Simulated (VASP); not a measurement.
# TiB2: interstitial H from one void to a neighbouring one, part 2 of 5

Wanted: the minimum-energy path in TiB2 for this move: interstitial H from one void to a neighbouring one. The start is a cell from a database of measured crystal structures.

VASP 6.6.1, plane waves and PAW; the level of theory is named at each step.

So far. Step 2 (Relax the host): The run ended after 4 ionic steps, 0.000 eV below its first step, once forces and stress met EDIFFG = -0.02.

## (3) Relax the start

This step: PBE; plane waves and PAW (Ti, B, H) (VASP 6.6.1).

System of this step: Ti8B16H. The cell holds 25 atoms: 8 Ti, 16 B and 1 H. Cell: a = 6.070 Å, b = 6.070 Å, c = 6.442 Å, α = 90.0°, β = 90.0°, γ = 120.0°. It derives from TiB2. Nearest the centre at fractional (0.167, 0.083, 0.125): B9 at 1.14 Å, Ti1 at 1.18 Å, H25 at 1.20 Å, B17 at 1.73 Å, B19 at 1.75 Å, Ti5 at 2.44 Å, Ti7 at 2.44 Å, B13 at 2.46 Å.

A path needs two true minima; the start is relaxed with symmetry off.

INCAR reads:

```
SYSTEM = Ti8B16H
PREC = Normal
ENCUT = 320
EDIFF = 1E-05
NELM = 120
ISMEAR = 1
SIGMA = 0.15
LREAL = Auto
ALGO = Fast
GGA = PE
NBANDS = 60
LASPH = .TRUE.
LORBIT = 11
LWAVE = .FALSE.
LCHARG = .FALSE.
KPAR = 3
IBRION = 2
NSW = 60
ISIF = 2
EDIFFG = -0.05
POTIM = 0.4
MAXMIX = 40
ISYM = 0
```

POSCAR reads:

```
Ti8B16H
1.0
    6.0703708046      0.0000000000      0.0000000000
   -3.0351854024      5.2570953272      0.0000000000
    0.0000000000      0.0000000000      6.4421798352
Ti B H
8 16 1
Direct
    0.0027014681      0.0031257495      0.0010258549
   -0.0025713414      0.0034443198      0.5013857874
   -0.0006636976      0.5022107954      0.0011318293
    0.0010231404      0.5001081291      0.5016972919
    0.4972637250     -0.0006197717     -0.0014967583
    0.5020485727      0.0001511181      0.4990920565
    0.4969346239      0.4990215424      0.0000252777
    0.5015535301      0.5049231134      0.5031254151
    0.3208076247      0.1594801382      0.2494574132
    0.3323487359      0.1674794462      0.7506746845
    0.3381956830      0.6624361146      0.2488277104
    0.3412937885      0.6691269720      0.7520585062
    0.8285048870      0.1603967587      0.2505199009
    0.8313578430      0.1619973503      0.7478788960
    0.8312988735      0.6630724703      0.2496949170
    0.8337156123      0.6668020502      0.7484281977
    0.1703180533      0.3367236731      0.2509960861
    0.1653625928      0.3361168183      0.7484432598
    0.1675244854      0.8292558444      0.2528389993
    0.1642252048      0.8285826153      0.7490254868
    0.6673638182      0.3343711359      0.2469507584
    0.6633978618      0.3340926292      0.7485509575
    0.6688873363      0.8362228360      0.2448812749
    0.6698343096      0.8379923586      0.7490763162
   -0.0012404725      0.0028618230      0.2507868347
```

KPOINTS reads:

```
Automatic mesh
0
Gamma
3 3 3
0 0 0
```

The projector-augmented-wave data sets are Ti, B and H (PBE family, release 64).

Launch:

```bash
$ mpirun -np 3 vasp_std
```

What it wrote:

```text
[banner, memory and clock lines left out]
running    3 mpi-ranks, on    1 nodes
 distrk:  each k-point on    1 cores,    3 groups
 distr:  one band on    1 cores,    1 groups

 POSCAR found type information on POSCAR TiB H
 POSCAR found :  3 types and      25 ions
 LDA part: xc-table for (Slater+PW92), standard interpolation
 POSCAR, INCAR and KPOINTS ok, starting setup
 FFT: planning ... GRIDC
 FFT: planning ... GRID_SOFT
 FFT: planning ... GRID
 WAVECAR not read
 entering main loop
       N       E                     dE             d eps       ncg     rms          rms(c)
DAV:   1     0.454005028257E+03    0.45401E+03   -0.20863E+04  1720   0.848E+02
DAV:   2    -0.129882308672E+03   -0.58389E+03   -0.54943E+03  1688   0.265E+02
DAV:   3    -0.230232612200E+03   -0.10035E+03   -0.97808E+02  2364   0.112E+02
DAV:   4    -0.234209927561E+03   -0.39773E+01   -0.39378E+01  2208   0.231E+01
DAV:   5    -0.234293031486E+03   -0.83104E-01   -0.82993E-01  2184   0.318E+00    0.659E+01
RMM:   6    -0.191094463936E+03    0.43199E+02   -0.16963E+02  1691   0.494E+01    0.902E+00
RMM:   7    -0.194549804966E+03   -0.34553E+01   -0.46771E+01  1703   0.196E+01    0.151E+01
RMM:   8    -0.195065664483E+03   -0.51586E+00   -0.59141E+00  1692   0.838E+00    0.107E+01
RMM:   9    -0.194701365088E+03    0.36430E+00   -0.12255E+00  1680   0.524E+00    0.139E+01
RMM:  10    -0.195237344778E+03   -0.53598E+00   -0.10901E+00  1684   0.373E+00    0.123E+01
RMM:  11    -0.196397382916E+03   -0.11600E+01   -0.26843E+01  2363   0.205E+01    0.153E+01
RMM:  12    -0.195363943975E+03    0.10334E+01   -0.61374E-01  1680   0.309E+00    0.125E+01
RMM:  13    -0.195141996186E+03    0.22195E+00   -0.23861E-01  1683   0.114E+00    0.112E+01
RMM:  14    -0.195155017006E+03   -0.13021E-01   -0.21112E-02  1684   0.566E-01    0.111E+01
RMM:  15    -0.194958587885E+03    0.19643E+00   -0.84795E-02  1831   0.101E+00    0.100E+01
RMM:  16    -0.194379671577E+03    0.57892E+00   -0.11715E+00  2360   0.376E+00    0.644E+00
RMM:  17    -0.194320818348E+03    0.58853E-01   -0.32976E-02  1684   0.796E-01    0.542E+00
RMM:  18    -0.194252565922E+03    0.68252E-01   -0.12124E-01  1977   0.109E+00    0.388E+00
RMM:  19    -0.194213734887E+03    0.38831E-01   -0.91607E-02  1936   0.111E+00    0.239E+00
RMM:  20    -0.194214260670E+03   -0.52578E-03   -0.46725E-03  1680   0.225E-01    0.234E+00
RMM:  21    -0.194205527589E+03    0.87331E-02   -0.22825E-02  1852   0.628E-01    0.129E+00
RMM:  22    -0.194205021853E+03    0.50574E-03   -0.20405E-03  1680   0.164E-01    0.670E-01
RMM:  23    -0.194204681721E+03    0.34013E-03   -0.59508E-04  1700   0.933E-02    0.401E-01
RMM:  24    -0.194204752924E+03   -0.71203E-04   -0.15654E-04  1674   0.417E-02    0.342E-01
RMM:  25    -0.194203956443E+03    0.79648E-03   -0.26585E-03  2000   0.202E-01    0.555E-02
RMM:  26    -0.194203894839E+03    0.61604E-04   -0.67595E-04  1749   0.936E-02    0.770E-02
RMM:  27    -0.194203896863E+03   -0.20238E-05   -0.10720E-04  1636   0.478E-02    0.769E-03
RMM:  28    -0.194203900495E+03   -0.36317E-05   -0.34230E-05  1310   0.174E-02
   1 F= -.19420390E+03 E0= -.19420301E+03  d E =-.194204E+03
 curvature:   0.00 expect dE= 0.000E+00 dE for cont linesearch  0.000E+00
 trial: gam= 0.00000 g(F)=  0.882E+00 g(S)=  0.000E+00 ort = 0.000E+00 (trialstep = 0.100E+01)
 search vector abs. value=  0.882E+00
 bond charge predicted
       N       E                     dE             d eps       ncg     rms          rms(c)
DAV:   1    -0.194623761609E+03   -0.41986E+00   -0.32064E+01  1792   0.198E+01    0.202E+00
RMM:   2    -0.194678744387E+03   -0.54983E-01   -0.12927E+00  1692   0.525E+00    0.634E+00
RMM:   3    -0.194905698665E+03   -0.22695E+00   -0.79560E-01  1688   0.331E+00    0.908E+00
RMM:   4    -0.194681002593E+03    0.22470E+00   -0.40013E-01  1682   0.292E+00    0.774E+00
RMM:   5    -0.194639048359E+03    0.41954E-01   -0.20617E-01  1682   0.241E+00    0.212E+00
RMM:   6    -0.194650268636E+03   -0.11220E-01   -0.14016E-01  1680   0.161E+00    0.320E+00
RMM:   7    -0.194609740383E+03    0.40528E-01   -0.84347E-02  1682   0.145E+00    0.134E+00
RMM:   8    -0.194609890596E+03   -0.15021E-03   -0.25932E-02  1682   0.397E-01    0.190E+00
RMM:   9    -0.194605196768E+03    0.46938E-02   -0.87373E-03  1684   0.427E-01    0.121E+00
RMM:  10    -0.194602969595E+03    0.22272E-02   -0.92517E-03  1706   0.304E-01    0.532E-01
RMM:  11    -0.194602762024E+03    0.20757E-03   -0.54419E-03  1687   0.174E-01    0.305E-01
RMM:  12    -0.194602783506E+03   -0.21481E-04   -0.69001E-04  1738   0.775E-02    0.241E-01
RMM:  13    -0.194602783536E+03   -0.30765E-07   -0.29518E-04  1682   0.635E-02    0.127E-01
RMM:  14    -0.194602781826E+03    0.17107E-05   -0.10347E-04  1492   0.268E-02    0.448E-02
RMM:  15    -0.194602772540E+03    0.92852E-05   -0.14222E-05  1127   0.153E-02
   2 F= -.19460277E+03 E0= -.19460314E+03  d E =-.398872E+00
[... from here on, the cycles between the ionic steps are left out ...]
   3 F= -.19460538E+03 E0= -.19460566E+03  d E =-.401480E+00
   4 F= -.19462844E+03 E0= -.19462883E+03  d E =-.230567E-01
   5 F= -.19463028E+03 E0= -.19463071E+03  d E =-.248965E-01
   6 F= -.19463448E+03 E0= -.19463489E+03  d E =-.420441E-02
   7 F= -.19463496E+03 E0= -.19463536E+03  d E =-.468752E-02
   8 F= -.19463618E+03 E0= -.19463657E+03  d E =-.121387E-02
   9 F= -.19463659E+03 E0= -.19463698E+03  d E =-.162552E-02
  10 F= -.19463768E+03 E0= -.19463808E+03  d E =-.109291E-02
  11 F= -.19464130E+03 E0= -.19464168E+03  d E =-.471336E-02
  12 F= -.19465003E+03 E0= -.19465036E+03  d E =-.134404E-01
  13 F= -.19467201E+03 E0= -.19467216E+03  d E =-.354184E-01
  14 F= -.19470309E+03 E0= -.19470259E+03  d E =-.664974E-01
  15 F= -.19470281E+03 E0= -.19470243E+03  d E =-.662170E-01
  16 F= -.19470336E+03 E0= -.19470292E+03  d E =-.667706E-01
  17 F= -.19470344E+03 E0= -.19470300E+03  d E =-.791367E-04
  18 F= -.19470367E+03 E0= -.19470322E+03  d E =-.309080E-03
  19 F= -.19470410E+03 E0= -.19470364E+03  d E =-.744627E-03
  20 F= -.19470486E+03 E0= -.19470438E+03  d E =-.149826E-02
  21 F= -.19470587E+03 E0= -.19470534E+03  d E =-.250599E-02
  22 F= -.19470556E+03 E0= -.19470494E+03  d E =-.219694E-02
  23 F= -.19470614E+03 E0= -.19470558E+03  d E =-.277728E-02
  24 F= -.19470730E+03 E0= -.19470674E+03  d E =-.116499E-02
  25 F= -.19471077E+03 E0= -.19471021E+03  d E =-.462861E-02
  26 F= -.19471758E+03 E0= -.19471703E+03  d E =-.114397E-01
  27 F= -.19473071E+03 E0= -.19473018E+03  d E =-.245699E-01
  28 F= -.19475496E+03 E0= -.19475447E+03  d E =-.488179E-01
  29 F= -.19479503E+03 E0= -.19479463E+03  d E =-.888935E-01
  30 F= -.19483734E+03 E0= -.19483714E+03  d E =-.131206E+00
  31 F= -.19483918E+03 E0= -.19483904E+03  d E =-.133042E+00
  32 F= -.19485592E+03 E0= -.19485591E+03  d E =-.167365E-01
  33 F= -.19489056E+03 E0= -.19489089E+03  d E =-.513766E-01
  34 F= -.19488833E+03 E0= -.19488918E+03  d E =-.491487E-01
  35 F= -.19490150E+03 E0= -.19490207E+03  d E =-.623162E-01
  36 F= -.19491371E+03 E0= -.19491423E+03  d E =-.122112E-01
  37 F= -.19492072E+03 E0= -.19492115E+03  d E =-.192262E-01
  38 F= -.19492352E+03 E0= -.19492389E+03  d E =-.280014E-02
  39 F= -.19492642E+03 E0= -.19492681E+03  d E =-.570333E-02
  40 F= -.19492966E+03 E0= -.19493003E+03  d E =-.323144E-02
  41 F= -.19493230E+03 E0= -.19493267E+03  d E =-.587435E-02
  42 F= -.19493014E+03 E0= -.19493051E+03  d E =-.371476E-02
  43 F= -.19493273E+03 E0= -.19493310E+03  d E =-.630151E-02
  44 F= -.19493531E+03 E0= -.19493578E+03  d E =-.258489E-02
  45 F= -.19493655E+03 E0= -.19493714E+03  d E =-.382731E-02
  46 F= -.19493656E+03 E0= -.19493713E+03  d E =-.383167E-02
 curvature:  -2.35 expect dE=-0.245E-02 dE for cont linesearch -0.189E-05
 trial: gam= 0.17416 g(F)=  0.104E-02 g(S)=  0.000E+00 ort = 0.870E-04 (trialstep = 0.110E+01)
 search vector abs. value=  0.136E-02
 bond charge predicted
       N       E                     dE             d eps       ncg     rms          rms(c)
DAV:   1    -0.194937371315E+03   -0.80860E-03   -0.42045E-02  1712   0.793E-01    0.596E-02
RMM:   2    -0.194937378321E+03   -0.70060E-05   -0.93718E-04  1680   0.146E-01    0.468E-02
RMM:   3    -0.194937371907E+03    0.64142E-05   -0.24233E-04  1708   0.577E-02    0.205E-02
RMM:   4    -0.194937372907E+03   -0.99982E-06   -0.59487E-05  1596   0.271E-02
  47 F= -.19493737E+03 E0= -.19493792E+03  d E =-.814816E-03
 trial-energy change:   -0.000815  1 .order   -0.000817   -0.001164   -0.000470
 step:   1.8428(harm=  1.8428)  dis= 0.00526  next Energy=  -194.937535 (dE=-0.977E-03)
 reached required accuracy - stopping structural energy minimisation
```

Elapsed: 8.7 min, on 3 MPI ranks of Intel Xeon Platinum 8488C (Sapphire Rapids), shared host; peak memory 0.63 GiB; 26 min of CPU time.

From OUTCAR (step 3):

```text
 Found     14 irreducible k-points:

   k-points           NKPTS =     14   k-points in BZ     NKDIM =     14   number of bands    NBANDS=     60

   dimension x,y,z NGX =    28 NGY =   28 NGZ =   28
   dimension x,y,z NGXF=    56 NGYF=   56 NGZF=   56

   ENCUT  =  320.0 eV  23.52 Ry    4.85 a.u.   8.85  8.85  9.40*2*pi/ulx,y,z

   NELECT =      81.0000    total number of electrons

 E-fermi :   6.3512

 k-point     1 :       0.0000    0.0000    0.0000
  band No.  band energies     occupation
    ...
     37       4.3694      2.00000
     38       5.7777      2.00000
     39       5.7956      2.00000
     40       6.0847      2.03069
     41       6.1600      2.07020
     42       6.9121     -0.00000
     43       6.9185     -0.00000
     44       7.7000     -0.00000
     45       7.7615     -0.00000
     46       7.7957     -0.00000
    ...

 k-point     2 :       0.3333    0.0000    0.0000
  band No.  band energies     occupation
    ...
     37       4.5523      2.00000
     38       5.8715      2.00006
     39       5.8934      2.00014
     40       6.0081      2.00568
     41       6.3767      0.71720
     42       6.4655      0.04051
     43       7.4140     -0.00000
     44       7.8619     -0.00000
     45       8.1168     -0.00000
     46       8.1411     -0.00000
    ...

  Total        3.2786790      3.2446237      3.8114158     -0.0467520     -0.0081405      0.0074371
  in kB       25.5514509     25.2860504     29.7031833     -0.3643484     -0.0634409      0.0579586
  external PRESSURE =      26.8468949 kB  Pullay stress =       0.0000000 kB

  energy-cutoff  :      320.00
  volume of cell :      205.59
      direct lattice vectors                 reciprocal lattice vectors
     6.070370805  0.000000000  0.000000000     0.164734582  0.095109556  0.000000000
    -3.035185402  5.257095327  0.000000000     0.000000000  0.190219111  0.000000000
     0.000000000  0.000000000  6.442179835     0.000000000  0.000000000  0.155226961

 POSITION                                       TOTAL-FORCE (eV/Angst)
 -----------------------------------------------------------------------------------
      3.06067      5.21192      6.37898        -0.006920     -0.001110     -0.001639
      3.06063      5.21174      3.28233        -0.006819     -0.001741      0.000026
      4.56209      2.60881      6.43563         0.002023     -0.000763      0.001955
      4.56208      2.60886      3.22477         0.001302     -0.000746      0.001123
      0.01212      5.23649      6.43638        -0.000171      0.000114     -0.001088
      0.01253      5.23672      3.22411        -0.004591     -0.002278      0.002963
      1.52608      2.60629      6.43662         0.007600     -0.000711     -0.002926
      1.52612      2.60682      3.22432         0.007395     -0.006336      0.000053
      1.55291      0.85983      1.60924        -0.008024      0.001402      0.000797
      1.53842      0.85623      4.83071        -0.011208     -0.017014     -0.005104
     -0.00587      3.50260      1.60887         0.026536      0.016348      0.004796
      0.01527      3.47871      4.83092        -0.006613     -0.017959     -0.007919
      4.49484      0.85589      1.60840         0.013444      0.019647      0.005521
      4.56409      0.85417      4.83004        -0.000619     -0.016509      0.003895
      3.04193      3.48583      1.60933         0.009133      0.019250     -0.001972
      3.04913      3.47032      4.83044        -0.004673     -0.008145      0.000501
      0.04123      1.78749      1.60922        -0.017073      0.017470     -0.001414
      0.01445      1.73239      4.82986        -0.010029     -0.023561      0.006334
     -1.51170      4.36169      1.60915         0.009087      0.018144      0.000813
     -1.49389      4.35227      4.82949        -0.013845     -0.016960      0.011100
      3.03319      1.75197      1.60911        -0.004237      0.014886      0.002938
      3.05115      1.72646      4.83100        -0.004725     -0.014245     -0.008476
      1.50750      4.33806      1.60841         0.020717      0.028697      0.008125
      1.52557      4.35352      4.83119        -0.002124     -0.014517     -0.009251
      5.77264      0.50097      1.61083         0.004433      0.006638     -0.011152
 -----------------------------------------------------------------------------------
    total drift:                                0.003665     -0.010985      0.001530

  FREE ENERGIE OF THE ION-ELECTRON SYSTEM (eV)
  ---------------------------------------------------
  free  energy   TOTEN  =      -194.9373729069 eV

  energy  without entropy=     -194.9390283077  energy(sigma->0) =     -194.93792471

 total charge
# of ion       s       p       d       tot
------------------------------------------
    1        0.461   0.810   2.906   4.177
    2        0.461   0.811   2.907   4.178
    3        0.454   0.804   2.842   4.100
    4        0.454   0.804   2.841   4.100
    5        0.457   0.810   2.848   4.115
    6        0.456   0.810   2.847   4.113
    7        0.457   0.810   2.848   4.115
    8        0.456   0.810   2.847   4.113
    9        0.688   1.322   0.000   2.010
   10        0.691   1.331   0.000   2.023
   11        0.694   1.346   0.000   2.040
   12        0.692   1.332   0.000   2.024
   13        0.686   1.350   0.000   2.036
   14        0.691   1.329   0.000   2.019
   15        0.689   1.330   0.000   2.020
   16        0.692   1.333   0.000   2.025
   17        0.686   1.348   0.000   2.034
   18        0.691   1.329   0.000   2.020
   19        0.689   1.330   0.000   2.020
   20        0.692   1.333   0.000   2.025
   21        0.694   1.347   0.000   2.041
   22        0.692   1.332   0.000   2.024
   23        0.688   1.321   0.000   2.009
   24        0.691   1.331   0.000   2.023
   25        0.607   0.064   0.000   0.671
--------------------------------------------------
tot         15.308  27.879  22.887  66.074

[... 1 part as in an earlier step ...]

[... 7 further parts left out ...]
```

This run has no spin polarisation. Its electron count is odd, so without a moment it is a metal by construction.

Step by step (22 of 47):

| step | energy less that of the first step (eV) | largest force (eV/Å) |
| --- | --- | --- |
| 1 | 0.0000 | 2.3470 |
| 3 | -0.4015 | 0.4048 |
| 5 | -0.4264 | 0.1685 |
| 8 | -0.4323 | 0.1177 |
| 10 | -0.4338 | 0.1628 |
| 12 | -0.4461 | 0.4017 |
| 14 | -0.4992 | 1.0585 |
| 16 | -0.4995 | 1.0275 |
| 19 | -0.5002 | 1.0360 |
| 21 | -0.5020 | 1.0686 |
| 23 | -0.5022 | 1.0828 |
| 25 | -0.5069 | 1.0605 |
| 27 | -0.5268 | 0.9606 |
| 29 | -0.5911 | 0.5770 |
| 32 | -0.6520 | 0.6344 |
| 34 | -0.6844 | 1.1365 |
| 36 | -0.7098 | 0.2649 |
| 38 | -0.7196 | 0.2226 |
| 40 | -0.7258 | 0.1560 |
| 43 | -0.7288 | 0.1414 |
| 45 | -0.7327 | 0.0804 |
| 47 | -0.7335 | 0.0363 |

The atoms that moved most (Å):

| atom | dx | dy | dz | length |
| --- | --- | --- | --- | --- |
| H25 | -0.282 | 0.486 | -0.005 | 0.562 |
| Ti2 | 0.052 | -0.063 | 0.052 | 0.097 |
| Ti1 | 0.019 | -0.062 | -0.070 | 0.095 |
| B9 | 0.090 | 0.021 | 0.002 | 0.092 |
| B23 | -0.015 | -0.058 | 0.031 | 0.067 |
| B11 | -0.048 | 0.020 | 0.006 | 0.053 |
| Ti8 | 0.014 | -0.048 | -0.017 | 0.052 |
| B24 | 0.003 | -0.052 | 0.006 | 0.052 |

The relaxed structure:

```
Ti B H
1.0
     6.07037    0.00000    0.00000
    -3.03519    5.25710    0.00000
     0.00000    0.00000    6.44218
Ti B H
8 16 1
Direct
  0.99990 0.99141 0.99019
  0.99988 0.99137 0.50951
  0.99966 0.49625 0.99898
  0.99966 0.49625 0.50057
  0.50004 0.99608 0.99910
  0.50013 0.99612 0.50047
  0.49928 0.49577 0.99914
  0.49934 0.49587 0.50050
  0.33760 0.16356 0.24980
  0.33487 0.16287 0.74986
  0.33216 0.66626 0.24974
  0.33337 0.66172 0.74989
  0.82186 0.16281 0.24967
  0.83310 0.16248 0.74975
  0.83265 0.66307 0.24981
  0.83236 0.66012 0.74981
  0.17680 0.34002 0.24979
  0.16715 0.32953 0.74972
  0.16581 0.82968 0.24978
  0.16785 0.82788 0.74967
  0.66630 0.33326 0.24978
  0.66683 0.32841 0.74990
  0.66093 0.82518 0.24967
  0.66538 0.82812 0.74993
  0.99860 0.09529 0.25004
```

This step gave:

- electronic cycles: 309
- electrons: 81
- free energy (TOTEN): -194.9374 eV
- energy at zero smearing: -194.9379 eV
- Fermi energy: 6.351 eV

The run ended after 47 ionic steps, 0.733 eV below its first step, once the forces on the free atoms met EDIFFG = -0.05.

[end of part 2 of 5]

[Lines on the potential files, build, host, timing and source positions are cut from VASP's logs without a mark.]

[Logs are printed without paths, hosts, clocks, repeated set-up lines and the standing remarks that a program may print on its own settings, such as how far it seeks lower states.]

[Hosts, paths, dates, database ids (printed as entryN), source tags and the programs' standing remarks are cut or masked in the printed files.]

[Runs that stopped without an error message from VASP are left out.]
